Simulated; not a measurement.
# Ba2S: before and after

Computed with DFT PBE, scalar-relativistic, plane waves, PAW. Settings: cutoff 420 eV, Γ-centred meshes no coarser than 0.19 Å⁻¹ for metals and 0.3 Å⁻¹ for insulators (2π included), Gaussian smearing.

The start was the cubic Laves (C15) type (Fd-3m, No. 227), relaxed within its symmetry. A cell of 6 atoms (1 times the primitive one) was then disturbed at random, relaxed without symmetry and relaxed once more on a fine mesh. For metals, differences of a few meV/atom aren't resolved.

Before:

Space group Fd-3m:1 (No. 227). a = 9.580 Å, b = 9.580 Å, c = 9.580 Å, α = 90.00°, β = 90.00°, γ = 90.00°
| atom | site | symmetry | x | y | z |
| --- | --- | --- | --- | --- | --- |
| Ba | 16d | .-3m | 0.1250 | 0.6250 | 0.1250 |
| S | 8a | -43m | 0.5000 | 0.0000 | 0.5000 |

After:

```cif
data_structure
_symmetry_space_group_name_H-M 'I4_1/amd:1'
_symmetry_Int_Tables_number 141
_cell_length_a 6.3566
_cell_length_b 6.3566
_cell_length_c 13.1885
_cell_angle_alpha 90.000
_cell_angle_beta 90.000
_cell_angle_gamma 90.000
_cell_volume 532.91
loop_
_atom_site_label
_atom_site_type_symbol
_atom_site_symmetry_multiplicity
_atom_site_Wyckoff_symbol
_atom_site_fract_x
_atom_site_fract_y
_atom_site_fract_z
_atom_site_occupancy
Ba1 Ba 8 e 0.50000 0.50000 0.25879 1
S1 S 4 a 0.00000 0.50000 0.25000 1
```

Q: Is this a distortion of the same structure or a reconstruction, and what lowers the energy?

A: A reconstruction, from Fd-3m (No. 227) to I4_1/amd (No. 141). Each Ba has on average 12 Ba contacts in place of 6, longer on average (3.39 → 4.55 Å); Ba–S bonds form, at 3.18 Å where the closest pair was 3.97 Å apart. The result is the anatase structure.

Q: What does it gain?

A: 1247 meV/atom, with the volume going from 36.63 to 44.41 Å³/atom. Against the elements the energy goes from -0.08 to -1.32 eV/atom.

Cost: 4 runs of about 12 core-minutes in all, on Arm Neoverse V2 (shared hosts).